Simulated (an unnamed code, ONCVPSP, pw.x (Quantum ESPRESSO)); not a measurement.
pw.x on sc Pt: one setting changed

Potential: optimised norm-conserving Vanderbilt (ONCV), ONCVPSP 4.0.1.1 (patched build), PBE; core [Kr] 4d10 4f14, reference 5s2 5p6 5d9 6s1; waves: 5s+6s: rc 1.70 bohr, ncon 5, nbas 9, qcut 8.5 1/bohr, 2 projectors; 5p: rc 1.85 bohr, ncon 3, nbas 8, qcut 6.2 1/bohr, 3 projectors, debl 2.2 Ha; 5d: rc 2.30 bohr, ncon 5, nbas 10, qcut 6.8 1/bohr, 2 projectors, debl 0.5 Ha; local part: polynomial inside 1.40 bohr (lpopt 4, dvloc0 4 Ha); core correction: Teter function, fcfact 3.25, rcfact 1.4.

The reference run (k-mesh 12³, cutoffs 70/280 Ry, Fermi–Dirac 0.01 Ry, mixing_beta 0.4, conv_thr 1e-9, no spin) gives -1.43 GPa at 18.193 Å³/atom, where all-electron LAPW gives -0.80 GPa. This run, with its own iteration cap, changes ecutwfc (ecutrho with it) to 3, a wrong or extreme entry chosen on purpose.

```
&control
  calculation='scf', prefix='x', pseudo_dir='./', outdir='./tmp', tstress=.true., disk_io='none'
/
&system
  ibrav=0, nat=1, ntyp=1, ecutwfc=3, ecutrho=12, nbnd=17,
  occupations='smearing', smearing='fd', degauss=0.01
/
&electrons
  conv_thr=1e-09, mixing_beta=0.4, electron_maxstep=70
/
ATOMIC_SPECIES
Pt 1.0 Pt.UPF
CELL_PARAMETERS angstrom
  2.63007484 0.00000000 0.00000000
  0.00000000 2.63007484 0.00000000
  0.00000000 0.00000000 2.63007484
ATOMIC_POSITIONS crystal
Pt 0.0000 0.0000 0.0000
K_POINTS automatic
12 12 12 0 0 0
```

```bash
pw.x < Pt.scf.in > Pt.scf.out
```

How does the run end?

It stops with "memory_report: more bands than PWs!".

```
Message from routine setup:
     using ibrav=0 with symmetry is DISCOURAGED, use correct ibrav instead
     lattice parameter (alat)  =       4.9701  a.u.
     unit-cell volume          =     122.7724 (a.u.)^3
     number of electrons       =        18.00
     number of Kohn-Sham states=           17
     kinetic-energy cutoff     =       3.0000  Ry
     charge density cutoff     =      12.0000  Ry
     scf convergence threshold =      1.0E-09
     Exchange-correlation= PBE
     number of k points=    84  Fermi-Dirac smearing, width (Ry)=  0.0100
     Error in routine memory_report (1):
     more bands than PWs!
```

The run took about 0.1 s on one core of a shared host (Neoverse-N1, 64 threads, 124 GiB, load 54).

Quantum ESPRESSO was version 7.5.
